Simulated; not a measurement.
Two states of CrF₃

```yaml
crystal:
  lattice:
    - [0.00000, 3.89889, 3.89889]
    - [3.89889, 0.00000, 3.89889]
    - [3.89889, 3.89889, 0.00000]
  atoms:
    - { symbol: Cr, position: [0.00000, 0.00000, 0.00000] }
    - { symbol: Cr, position: [0.50000, 0.50000, 0.50000] }
    - { symbol: F, position: [0.75000, 0.25000, 0.25000] }
    - { symbol: F, position: [0.25000, 0.75000, 0.75000] }
    - { symbol: F, position: [0.25000, 0.75000, 0.25000] }
    - { symbol: F, position: [0.75000, 0.25000, 0.75000] }
    - { symbol: F, position: [0.25000, 0.25000, 0.75000] }
    - { symbol: F, position: [0.75000, 0.75000, 0.25000] }
```

Method: r2SCAN, with U_eff = 6.75 eV on Cr d (all-electron-ortho-atomic projectors); PAW, plane waves to 500 eV, 5×5×5 Γ-centred mesh, fermi-dirac occupations (width 0.1 eV), atoms fixed.

State A: Cr1 up, Cr2 up (collinear spin). State B: Cr1 up, Cr2 down (collinear spin).

Question: Which state is lower, and how do they differ?

Answer: State B is lower by 4.3 meV an atom at zero smearing.

```tsv
state	free energy (meV/atom)	largest moment in a small sphere (μB)	net moment (μB/cell)	gap on mesh (eV)	pressure (GPa)	largest force (eV/Å)
A	4.3	2.48	6.00	4.28	-4.4	0.00
B	0.0	2.49	0.00	5.01	-4.6	0.00
```

Origin: a known structure type with other elements, at an estimated volume, so it need not be a known compound. Caveats: an odd or shifted mesh can miss the band edges, so this level's true gap may be smaller.

Cost: of two timed runs behind this (inputs of 8 atoms), the shorter took 51 s of wall time and the longer 62 s, on one thread (processor not recorded). The program was a development build.
